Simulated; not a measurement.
The elements of this relaxed trial crystal are hidden behind letters.

```
lattice vectors (Å)
  -2.1718    2.1718    3.9759
   2.1718   -2.1718    3.9759
   2.1718    2.1718   -3.9759
fractional positions
X 0.6986 0.6986 0.0000
Z 0.9606 0.4606 0.5000
Z 0.4606 0.9606 0.5000
Z 0.2189 0.2189 0.0000
Q 0.9757 0.9757 0.0000
Q 0.7127 0.2127 0.5000
Q 0.2127 0.7127 0.5000
```

Level of theory: DFT PBE, scalar-relativistic, plane waves, PAW. The final run on the 7-atom cell used 420 eV, a Γ-centred 10×10×10 mesh, 0.10 eV smearing and no spin polarisation.

```
Space group                                 : I4mm (No. 107)
Conventional cell                           : a = 4.344 Å, c = 7.952 Å
Volume per atom                             : 10.72 Å³
Density                                     : 3.72 g/cm³
Formation energy                            : −0.82 eV/atom
Gap on the 10×10×10 mesh of the 7-atom cell : 0 eV (a metal)
```

Energies are uncorrected and count from the elements' standard states at the same level.

Question: X is a d-block element of period 4, Z is a p-block element of period 3 and Q is a p-block element of period 2. Which elements are they?

Answer: X = Sc, Z = Al, Q = N, so the formula is ScAl3N3. Density times volume gives a mean mass of 3.72 × 10.72/1.6605 = 24.0 u per atom, and this set has 24.0 u. Around Sc lie 5 N at 2.17–2.20 Å and 12 Al at 2.88–3.08 Å; Al on a site of symmetry 2mm has 2 N at 1.97–2.00 Å, 2 N at 2.18 Å, 4 Sc at 2.88–3.01 Å and 8 Al at 2.90–3.07 Å; N on a site of symmetry 4mm has 1 Al at 1.93 Å, 4 Al at 2.18 Å and 1 Sc at 2.20 Å; 2 more sites not described. Other sets within the hints have nearly the same mass, so mass alone doesn't settle it; this one was computed.

Symmetry constrained the relaxation, so the result can be a saddle point. Another cell of the same search, in P1, lies 105 meV/atom lower, so this cell isn't the stable form at this level.

Wall time of the runs with 7 atoms in the input, where recorded: PBE single point (2 runs), 30 to 31 s each; PBE cell relaxation (3 runs), 49 s to 5.5 min each. They ran on one thread of Arm Neoverse V1. Launch command: `dft run input.yaml --threads 1 --pin off --max-ram 2560MiB --backend cpu --events-out ev --progress --plain --runs-dir out`. The times give a sense of scale, and aren't a controlled comparison. The hosts were shared, so the times are rough. The program was a development build.
